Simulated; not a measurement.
Theory: DFT PBE, scalar-relativistic, plane waves, PAW. Settings: cutoff 420 eV, Γ-centred meshes spaced at most about 0.3 Å⁻¹, and about 0.25 Å⁻¹ or finer for metals (2π included), Gaussian smearing. No spin polarisation.

All energies are static (0 K, no zero-point motion).

Question: Which of these relaxed structures of Sc₂Ta is the lowest in energy?
A.

```
Sc Ta
1.0
     3.11404    0.00000    0.00000
    -1.55702    2.69684    0.00000
     0.00000    0.00000    7.77759
Sc Ta
2 1
Direct
  0.33333 0.66667 0.31372
  0.66667 0.33333 0.68628
  0.00000 0.00000 0.00000
```

B.

```
Sc Ta
1.0
     3.13073    0.00000    0.00000
    -1.56536    2.71129    0.00000
     0.00000    0.00000   15.33521
Sc Ta
4 2
Cartesian
  0.0000 1.8075 13.9370
  1.5654 0.9038 6.2694
  0.0000 1.8075 9.0658
  1.5654 0.9038 1.3982
  0.0000 1.8075 3.8338
  1.5654 0.9038 11.5014
```

C.

```
Sc Ta
1.0
     4.82384   -2.74209    0.00000
     4.82384    2.74209    0.00000
     0.00000    0.00000    4.90662
Sc Ta
4 2
Direct
  0.83071 0.48787 0.25000
  0.48787 0.83071 0.75000
  0.51213 0.16929 0.25000
  0.16929 0.51213 0.75000
  0.85908 0.14092 0.75000
  0.14092 0.85908 0.25000
```

Answer: C. The next of these, B, lies 47 meV/atom higher. Forms: C Cmcm; B 2H molybdenite type, P6_3/mmc; A P-3m1. Counting all near atoms (those within 1.25 times the shortest distance at each site): C has Sc 12, Ta 12; B has Sc 12, Ta 12; A has Sc 12, Ta 12. All come from invented guesses. Even the lowest of the cells shown lies +0.10 eV/atom against the elements.

The k mesh leaves some 4 meV/atom of noise in the energy of each metallic cell. Spin–orbit coupling, which can matter for Ta, is left out. Cells relaxed within their symmetry can be saddle points. Some structure types and database cells were kept out of the candidates from the start, so a known form may be missing.
